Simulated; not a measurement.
The cell is BaMgF4 on the sites of the fluorite structure (relaxed group R-3m); cell and atoms were relaxed with r2SCAN. Mg has 8 F at 1.96–2.41 Å; F has 1 Mg at 1.96 Å and 3 Ba at 2.60 Å; F has 3 Mg at 2.41 Å and 3 F at 2.54 Å and 1 Ba at 2.60 Å; Ba has 8 F at 2.60 Å.

Space group R-3m:H (No. 166). a = 4.089 Å, b = 4.089 Å, c = 18.383 Å, α = 90.00°, β = 90.00°, γ = 120.00°
```
atom  site  symmetry       x       y       z
  Mg    3a       -3m  0.0000  0.0000  0.0000
   F    6c        3m  0.0000  0.0000  0.1068
   F    6c        3m  0.3333  0.6667  0.0254
  Ba    3b       -3m  0.3333  0.6667  0.1667
```

4 runs of the program on this cell differ in the functional (and in the settings that go with it). Levels are in eV from each run's valence top; v1 is the last filled band, c1 the first empty one.

Run A, mean stress +0.4 GPa (compression positive):
```tsv
point	v2	v1	c1	c2
Γ	-0.45	-0.45	8.20	10.73
T	-0.48	-0.48	9.34	9.84
H₂	-0.20	0.00	9.65	10.06
L	-0.28	-0.14	9.03	11.27
S₀	-0.21	0.00	9.72	9.99
F	-0.13	-0.03	8.92	11.21
```

Run B, mean stress 0.0 GPa (compression positive):
```tsv
point	v2	v1	c1	c2
Γ	-0.43	-0.43	6.15	8.55
T	-0.47	-0.47	7.23	7.76
H₂	-0.18	0.00	7.40	7.80
L	-0.26	-0.13	6.79	9.19
S₀	-0.20	0.00	7.46	7.72
F	-0.13	-0.02	6.70	9.13
```

Run C, mean stress +2.5 GPa (compression positive):
```tsv
point	v2	v1	c1	c2
Γ	-0.43	-0.43	5.46	7.91
T	-0.46	-0.46	6.63	6.98
H₂	-0.18	0.00	6.92	7.31
L	-0.26	-0.13	6.34	8.41
S₀	-0.20	0.00	6.98	7.24
F	-0.12	-0.02	6.23	8.31
```

Run D, mean stress +0.5 GPa (compression positive):
```tsv
point	v2	v1	c1	c2
Γ	-0.45	-0.45	7.43	9.94
T	-0.48	-0.48	8.56	9.06
H₂	-0.20	0.00	8.86	9.27
L	-0.28	-0.14	8.23	10.48
S₀	-0.22	0.00	8.93	9.20
F	-0.13	-0.03	8.13	10.42
```

Question: Match the runs to PBE, r2SCAN, HSE06, PBE0.

Answer: A is PBE0, B is r2SCAN, C is PBE, D is HSE06. In order of the gap: PBE 5.46, r2SCAN 6.15, HSE06 7.43, PBE0 8.20 eV. The stress vanishes for r2SCAN, which relaxed the cell.

Spin-unpolarised throughout. Whether this structure exists isn't addressed.

The runs are scalar-relativistic, without spin-orbit coupling.

The program warns that its thresholds are loose for a hybrid's stress.

The meshes of the hybrids are coarse, so their gaps aren't converged to the digits shown.

Wall times with 6 atoms in the input: PBE band structure, 6.8 s; r2SCAN single point, 8.4 s; r2SCAN relaxation, 23 s; PBE relaxation, 48 s; PBE0 single point, 75 s; HSE06 single point, 83 s. They ran on 4 threads of Intel Xeon Platinum 8259CL (Skylake/Cascade Lake). Launch command: `dft run input.yaml --threads 4 --pin off --max-ram 6451MiB --backend cpu --events-out ev --progress --plain --runs-dir out`. The times give a sense of scale, and aren't a controlled comparison. The hosts were shared with other jobs. The program was a development build.
